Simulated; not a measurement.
Level of theory: DFT PBE, scalar-relativistic, plane waves, PAW. Each cell gets a short relaxation within its symmetry: 420 eV, a coarse mesh through Γ, smearing of 0.15 eV, at most 16 steps to 0.08 eV/Å and 0.8 GPa. No spin polarisation. Energies are free energies per atom, good to about 0.1 eV/atom between metallic cells, end volumes are rough, and groups of ends are read at 0.1 Å.

Two unrelaxed guesses for Ba2In2SbH3:

A.

```yaml
crystal:
  lattice:
    - [5.63443, 0.00000, 0.00000]
    - [-2.81722, 4.87956, 0.00000]
    - [0.00000, 0.00000, 7.16622]
  atoms:
    - { symbol: Ba, position: [0.33333, 0.66667, 0.63298] }
    - { symbol: Ba, position: [0.66667, 0.33333, 0.63298] }
    - { symbol: In, position: [0.33333, 0.66667, 0.26254] }
    - { symbol: In, position: [0.66667, 0.33333, 0.26254] }
    - { symbol: Sb, position: [0.00000, 0.00000, 0.83639] }
    - { symbol: H, position: [0.65181, 0.00000, 0.14206] }
    - { symbol: H, position: [0.00000, 0.65181, 0.14206] }
    - { symbol: H, position: [0.34819, 0.34819, 0.14206] }
```

B.

```yaml
crystal:
  lattice:
    - [-3.08716, 3.08716, 5.40023]
    - [3.08716, -3.08716, 5.40023]
    - [3.08716, 3.08716, -5.40023]
  atoms:
    - { symbol: Ba, position: [0.75000, 0.25000, 0.50000] }
    - { symbol: Ba, position: [0.25000, 0.75000, 0.50000] }
    - { symbol: In, position: [0.15958, 0.15958, 0.00000] }
    - { symbol: In, position: [0.84042, 0.84042, 0.00000] }
    - { symbol: Sb, position: [0.50000, 0.50000, 0.00000] }
    - { symbol: H, position: [0.67367, 0.67367, 0.00000] }
    - { symbol: H, position: [0.32633, 0.32633, 0.00000] }
    - { symbol: H, position: [0.00000, 0.00000, 0.00000] }
```

**Question.** Compare their energies before and after the relaxation.

**Answer.** As given, B is lower by 0.21 eV/atom. Relaxed, A is lower by 0.40 eV/atom, so the order turns round. A goes from P31m at 24.6 Å³/atom to P6mm at 28.2 Å³/atom and gains 0.75 eV/atom. B goes from I4/mmm at 25.7 Å³/atom to I4/mmm at 32.1 Å³/atom and gains 0.14 eV/atom. The closest pair in A goes from In–H at 2.03 Å to In–H at 2.24 Å. The closest pair in B goes from In–H at 1.72 Å to In–H at 1.82 Å. At the end: the shortest distance is 2.24 Å (In–H) in A and 1.82 Å (In–H) in B. The lowest end among all the guesses of this search lies 0.19 eV/atom under the better of the two.

Spin–orbit coupling, which can matter for Sb, is left out. With hydrogen, zero-point motion can shift such differences by 10 meV/atom or more.

Of two of the runs behind this (PBE cell relaxation; inputs of 8 atoms), the shorter needed 33 s of wall time and the longer 71 s, on one thread of Arm Neoverse V1. Launch command: `dft run input.yaml --threads 1 --pin off --max-ram 2560MiB --backend cpu --events-out ev --progress --plain --runs-dir out`. The hosts were shared, and the program was a development build.
